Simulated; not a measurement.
# ZrSi (CrB type): response to moved atoms and strain

Aim: move atoms of ZrSi (CrB type) or strain its cell, and read the forces, the stress and the rise in energy.

Program: an electronic-structure code. Level of theory: DFT PBE, scalar-relativistic, plane waves, PAW. These are calculated values, not measurements.

### Step 1. Starting point

The structure is orthorhombic, space group Cmcm (No. 63). Conventional cell: a = 3.777 Å, b = 9.961 Å, c = 3.766 Å, α = 90.00°, β = 90.00°, γ = 90.00°. Zr (site symmetry m2m) is surrounded by 7 Si at 2.75 to 2.92 Å. Around Si (site symmetry m2m) lie 2 Si at 2.45 Å and 7 Zr at 2.75 to 2.92 Å.

As a file:

```
CELL_PARAMETERS angstrom
1.88842 -4.98054 0.00000
1.88842 4.98054 0.00000
0.00000 0.00000 3.76599
ATOMIC_POSITIONS crystal
Zr 0.85485 0.14515 0.25000
Zr 0.14515 0.85485 0.75000
Si 0.57892 0.42108 0.25000
Si 0.42108 0.57892 0.75000
```

This cell comes from an earlier session at PBE: 17.710 Å³/atom at 0.00 GPa, on a 10×10×10 mesh.

The changes: atom 3 (Si) moved 0.08 Å along x; atom 3 (Si) moved 0.2 Å along x; strain e6 = +0.03, atoms carried along; strain e4 = +0.01, atoms carried along; all atoms moved at random (σ = 0.15 Å), cell strained at random (1 %); all atoms moved at random (σ = 0.15 Å), cell strained at random (1 %).

### Step 2. Atom 3 (Si) moved 0.08 Å along x

input.yaml reads:

```yaml
crystal:
  lattice:
    - [1.8884238207, -4.9805387094, 0.0]
    - [1.8884238207, 4.9805387094, 0.0]
    - [0.0, 0.0, 3.7659891761]
  atoms:
    - { symbol: Zr, position: [0.8548547091, 0.1451452909, 0.25] }
    - { symbol: Zr, position: [0.1451452909, 0.8548547091, 0.75] }
    - { symbol: Si, position: [0.6000980494, 0.4422653222, 0.25] }
    - { symbol: Si, position: [0.4210836364, 0.5789163636, 0.75] }
basis:
  ecutwfc: 420
  ecutrho_ratio: 4
kpoints:
  mp_grid: { grid: [10, 10, 10] }
hamiltonian:
  xc: pbe
scf:
  occupations: { method: gaussian, width: 0.05 }
output:
  forces: true
  stress: true
  eigenvalues: true
  write_density: true
  write_potential: true
  elf: true
  volumetric_format: npy
```

The run is started by

```bash
$ dft run input.yaml --threads 2 --pin off --max-ram 2662MiB --backend cpu --events-out ev --progress --plain --runs-dir out
```

Output (excerpt; [...] marks lines left out):

```text
Warning: RAYON_NUM_THREADS=2 ignored (pool sized by the plan → 2); use --threads N
[...]
Pseudopotentials: kind: paw
Pseudopotential: Zr, paw, valence charge 12, recommended cutoff 420 eV (normal), Zr.paw
Pseudopotential: Si, paw, valence charge 4, recommended cutoff 420 eV (normal), Si.paw
Functional definition: PBE
[...]
Crystal: 4 atoms, lattice volume = 70.841 Å³
Basis set: ecut = 420 eV, 1363 PW (Γ), exchange–correlation on 72×72×54 points (8 copies of the dense FFT grid, shifted against one another)
Bands: 20, of which v1, the nominal top of the filled ones, is band 16 counted from 1 (15 counted from 0)
Symmetry: 2 space group operations
Space group: Pm (ITA 6), of the structure as read, at distance tolerance 4.1e-5 Å
k-points: 312 of 1000 (time reversal used)
[...]
SCF iter   1: F=—  HF=-9643.048513 eV  |F-HF|=—  |Δ(HF+E_count)|=         —  Δρ=2.70e-3  dr2=1.25e-2  ethr=1.77e-3  ⟨swp⟩=5.5  Hψ=31718  notcnv=0
[...]
SCF iter   6: F=-9643.045555 eV  HF=-9643.045555 eV  |F-HF|=9.64e-11  |Δ(HF+E_count)|=   1.54e-8  Δρ=2.08e-6  dr2=2.46e-9  ethr=3.13e-10  ⟨swp⟩=8.2  Hψ=39867  notcnv=0
[...]
SCF converged after 6 iterations
Free energy (F): -9643.045555 eV
[...]
E sigma→0 (E₀):  -9643.044810 eV
Entropy (-TS):   -0.001491 eV (-0.373 meV/atom)
Fermi energy:    13.563508 eV
[...]
--- Forces (eV/Å), atoms counted from 1 ---
  atom   1  Zr     0.15609700     0.02739988     0.00000000
  atom   2  Zr     0.60152683    -0.02392904     0.00000000
  atom   3  Si    -0.71355575     0.00278399     0.00000000
  atom   4  Si    -0.04406982    -0.00625569     0.00000000
[...]
--- Stress (GPa, compression-positive) ---
        0.126130      -0.230753       0.000000
       -0.230753       0.093992       0.000000
        0.000000       0.000000       0.237837
  P = ⅓ Tr σ = 0.1527 GPa (1.527 kbar)
--- Band table (eV; the first three rows and the last of 312) ---
  k-point 0: bands = ["-35.2058", "-35.1359", "-13.4610", "-13.3111", "-13.2897", "-13.1768", "-13.0967", "-13.0732", "2.1748", "6.6311", "10.1465", "10.9529", "11.0183", "11.1438", "12.7743", "13.9961", "14.0273", "14.6391", "14.9807", "15.6012"]
[...]
```

It took 46 s on 2 threads of Arm Neoverse N1, shared host; peak memory 0.61 GiB.

In short: volume 17.710 Å³/atom, pressure 0.15 GPa, metallic.

Forces on the atoms, as numbers:

```tsv
atom	x (eV/Å)	y (eV/Å)	z (eV/Å)
Zr1	0.156	0.027	0.000
Zr2	0.602	-0.024	0.000
Si3	-0.714	0.003	0.000
Si4	-0.044	-0.006	0.000
```

Density in a lattice plane of the grid's cell (edges 5.33 and 5.33 Å, at 0.250 of the third edge), which holds Zr and Si.

Values in e/Å³, 12 rows by 12 columns:
```
0.16 0.15 0.14 0.13 0.13 0.13 0.20 0.63 1.38 1.08 0.38 0.19
0.19 0.15 0.13 0.12 0.12 0.13 0.19 0.32 0.36 0.27 0.24 0.22
0.21 0.15 0.12 0.12 0.12 0.14 0.17 0.20 0.25 0.30 0.33 0.29
0.20 0.14 0.12 0.12 0.13 0.15 0.19 0.26 0.36 0.41 0.41 0.32
0.17 0.14 0.13 0.14 0.15 0.18 0.27 0.36 0.30 0.34 0.42 0.28
0.18 0.21 0.19 0.16 0.18 0.26 0.35 0.19 0.12 0.37 0.36 0.22
0.56 0.63 0.32 0.19 0.24 0.35 0.22 0.08 0.28 0.41 0.27 0.28
2.48 1.38 0.35 0.22 0.32 0.35 0.22 0.32 0.42 0.29 0.42 1.56
3.63 1.07 0.25 0.25 0.36 0.39 0.41 0.39 0.28 0.56 2.57 4.01
2.27 0.36 0.20 0.25 0.34 0.36 0.32 0.25 0.42 2.57 3.59 3.82
0.48 0.17 0.18 0.22 0.25 0.23 0.20 0.27 1.55 4.01 3.82 2.79
0.16 0.15 0.16 0.17 0.17 0.15 0.17 0.56 2.48 3.63 2.27 0.49
```
Columns run along the first of these edges and rows up along the second, over one cell in 12 and 12 even steps from the bottom left corner. Atoms in the plane (fractional): Zr at (0.85, 0.15), Si at (0.60, 0.44).

ELF in the same plane.

Values, 12 rows by 12 columns:
```
0.43 0.36 0.29 0.34 0.43 0.30 0.13 0.37 0.65 0.54 0.20 0.26
0.53 0.34 0.29 0.39 0.42 0.23 0.11 0.15 0.18 0.20 0.44 0.62
0.58 0.40 0.40 0.45 0.39 0.23 0.14 0.16 0.33 0.61 0.75 0.73
0.60 0.46 0.42 0.39 0.34 0.28 0.30 0.47 0.64 0.68 0.76 0.76
0.51 0.31 0.23 0.23 0.27 0.35 0.50 0.52 0.34 0.46 0.76 0.74
0.20 0.13 0.11 0.13 0.29 0.50 0.47 0.22 0.30 0.56 0.77 0.50
0.35 0.37 0.15 0.15 0.44 0.55 0.23 0.40 0.39 0.74 0.45 0.17
0.79 0.65 0.17 0.29 0.63 0.48 0.28 0.44 0.73 0.41 0.21 0.70
0.78 0.55 0.17 0.54 0.72 0.63 0.67 0.75 0.40 0.26 0.75 0.64
0.77 0.20 0.35 0.68 0.76 0.78 0.76 0.43 0.21 0.75 0.32 0.40
0.26 0.21 0.51 0.64 0.70 0.69 0.46 0.16 0.70 0.64 0.40 0.76
0.17 0.38 0.42 0.46 0.52 0.46 0.19 0.35 0.79 0.78 0.77 0.26
```
Columns run along the first of these edges and rows up along the second, over one cell in 12 and 12 even steps from the bottom left corner. Atoms in the plane (fractional): Zr at (0.85, 0.15), Si at (0.60, 0.44).

Both are smooth fields of the valence electrons: close to the nuclei they are not physical.

The highest ELF values outside the cores: 0.80 beside Si, off the lines to its neighbours, 0.9 Å from Si; 0.74 on the Si–Si line, 1.2 Å from Si; 0.46 between the atoms, 2.1 Å from Zr.

### Step 3. Atom 3 (Si) moved 0.2 Å along x

Changes to input.yaml since step 2:

```diff
@@ -8,3 +8,3 @@
     - { symbol: Zr, position: [0.1451452909, 0.8548547091, 0.75] }
-    - { symbol: Si, position: [0.6000980494, 0.4422653222, 0.25] }
+    - { symbol: Si, position: [0.6318705781, 0.4740378509, 0.25] }
     - { symbol: Si, position: [0.4210836364, 0.5789163636, 0.75] }
@@ -23,5 +23 @@
   eigenvalues: true
-  write_density: true
-  write_potential: true
-  elf: true
-  volumetric_format: npy
```

The run is started by

```bash
$ dft run input.yaml --threads 2 --pin off --max-ram 2662MiB --backend cpu --events-out ev --progress --plain --runs-dir out
```

Output (excerpt; [...] marks lines left out):

```text
Warning: RAYON_NUM_THREADS=2 ignored (pool sized by the plan → 2); use --threads N
[...]
Pseudopotentials: kind: paw
Pseudopotential: Zr, paw, valence charge 12, recommended cutoff 420 eV (normal), Zr.paw
Pseudopotential: Si, paw, valence charge 4, recommended cutoff 420 eV (normal), Si.paw
Functional definition: PBE
[...]
Crystal: 4 atoms, lattice volume = 70.841 Å³
Basis set: ecut = 420 eV, 1363 PW (Γ), exchange–correlation on 72×72×54 points (8 copies of the dense FFT grid, shifted against one another)
Bands: 20, of which v1, the nominal top of the filled ones, is band 16 counted from 1 (15 counted from 0)
Symmetry: 2 space group operations
Space group: Pm (ITA 6), of the structure as read, at distance tolerance 4.1e-5 Å
k-points: 312 of 1000 (time reversal used)
[...]
SCF converged after 6 iterations
Free energy (F): -9642.895813 eV
[...]
E sigma→0 (E₀):  -9642.895089 eV
Entropy (-TS):   -0.001449 eV (-0.362 meV/atom)
Fermi energy:    13.562547 eV
[...]
--- Forces (eV/Å), atoms counted from 1 ---
  atom   1  Zr     0.38634303     0.17047674     0.00000000
  atom   2  Zr     1.49510566    -0.15022113     0.00000000
  atom   3  Si    -1.77968915     0.02362716     0.00000000
  atom   4  Si    -0.10177022    -0.04389059     0.00000000
[...]
--- Stress (GPa, compression-positive) ---
        0.702646      -0.604311       0.000000
       -0.604311       0.625755       0.000000
        0.000000       0.000000       1.514361
  P = ⅓ Tr σ = 0.9476 GPa (9.476 kbar)
--- Band table (eV; the first three rows and the last of 312) ---
  k-point 0: bands = ["-35.2040", "-35.1296", "-13.4608", "-13.3137", "-13.2914", "-13.1764", "-13.0986", "-13.0692", "2.1894", "6.6202", "10.1357", "10.8462", "10.9985", "11.2523", "12.7339", "14.0157", "14.0333", "14.5463", "14.9139", "15.7372"]
[...]
```

Wall time 32 s (2 threads of Arm Neoverse N1, shared host); peak memory 0.62 GiB.

Result: volume 17.710 Å³/atom, pressure 0.95 GPa, no gap.

Forces on the atoms, as numbers:

```tsv
atom	x (eV/Å)	y (eV/Å)	z (eV/Å)
Zr1	0.386	0.170	0.000
Zr2	1.495	-0.150	0.000
Si3	-1.780	0.024	0.000
Si4	-0.102	-0.044	0.000
```

### Step 4. Strain e6 = +0.03, atoms carried along

input.yaml reads:

```yaml
crystal:
  lattice:
    - [1.8137157401, -4.9522123521, 0.0]
    - [1.9631319013, 5.0088650667, 0.0]
    - [0.0, 0.0, 3.7659891761]
  atoms:
    - { symbol: Zr, position: [0.8548547091, 0.1451452909, 0.25] }
    - { symbol: Zr, position: [0.1451452909, 0.8548547091, 0.75] }
    - { symbol: Si, position: [0.5789163636, 0.4210836364, 0.25] }
    - { symbol: Si, position: [0.4210836364, 0.5789163636, 0.75] }
basis:
  ecutwfc: 420
  ecutrho_ratio: 4
kpoints:
  mp_grid: { grid: [10, 10, 10] }
hamiltonian:
  xc: pbe
scf:
  occupations: { method: gaussian, width: 0.05 }
output:
  forces: true
  stress: true
  eigenvalues: true
```

The run is started by

```bash
$ dft run input.yaml --threads 2 --pin off --max-ram 2662MiB --backend cpu --events-out ev --progress --plain --runs-dir out
```

Output (excerpt; [...] marks lines left out):

```text
Warning: RAYON_NUM_THREADS=2 ignored (pool sized by the plan → 2); use --threads N
[...]
Pseudopotentials: kind: paw
Pseudopotential: Zr, paw, valence charge 12, recommended cutoff 420 eV (normal), Zr.paw
Pseudopotential: Si, paw, valence charge 4, recommended cutoff 420 eV (normal), Si.paw
Functional definition: PBE
[...]
Crystal: 4 atoms, lattice volume = 70.825 Å³
Basis set: ecut = 420 eV, 1363 PW (Γ), exchange–correlation on 72×72×54 points (8 copies of the dense FFT grid, shifted against one another)
Bands: 20, of which v1, the nominal top of the filled ones, is band 16 counted from 1 (15 counted from 0)
Symmetry: 4 space group operations
Space group: P21/m (ITA 11), of the structure as read, at distance tolerance 4.1e-5 Å
k-points: 312 of 1000
[...]
SCF iter   1: F=—  HF=-9643.057771 eV  |F-HF|=—  |Δ(HF+E_count)|=         —  Δρ=2.71e-3  dr2=1.25e-2  ethr=1.77e-3  ⟨swp⟩=5.5  Hψ=31739  notcnv=0
[...]
SCF converged after 6 iterations
Free energy (F): -9643.054862 eV
[...]
E sigma→0 (E₀):  -9643.054052 eV
Entropy (-TS):   -0.001621 eV (-0.405 meV/atom)
Fermi energy:    13.565549 eV
[...]
--- Forces (eV/Å), atoms counted from 1 ---
  atom   1  Zr    -0.17855873     0.01329821     0.00000000
  atom   2  Zr     0.17855873    -0.01329821     0.00000000
  atom   3  Si    -0.03706651    -0.00972542     0.00000000
  atom   4  Si     0.03706651     0.00972542     0.00000000
[...]
--- Stress (GPa, compression-positive) ---
        0.159800      -2.897919       0.000000
       -2.897919       0.157535      -0.000000
        0.000000      -0.000000       0.057909
  P = ⅓ Tr σ = 0.1251 GPa (1.251 kbar)
--- Band table (eV; the first three rows and the last of 312) ---
  k-point 0: bands = ["-35.2018", "-35.1316", "-13.4574", "-13.3064", "-13.2855", "-13.1744", "-13.0911", "-13.0674", "2.1764", "6.6367", "10.1516", "10.9760", "11.0220", "11.1311", "12.7767", "14.0052", "14.0327", "14.6641", "15.0075", "15.5648"]
[...]
```

It took 20 s on 2 threads of Arm Neoverse N1, shared host; peak memory 0.61 GiB.

Result: volume 17.706 Å³/atom, pressure 0.13 GPa, metallic.

Forces on the atoms, as numbers:

```tsv
atom	x (eV/Å)	y (eV/Å)	z (eV/Å)
Zr1	-0.179	0.013	0.000
Zr2	0.179	-0.013	0.000
Si3	-0.037	-0.010	0.000
Si4	0.037	0.010	0.000
```

(Part 1 of 2 ends here.)
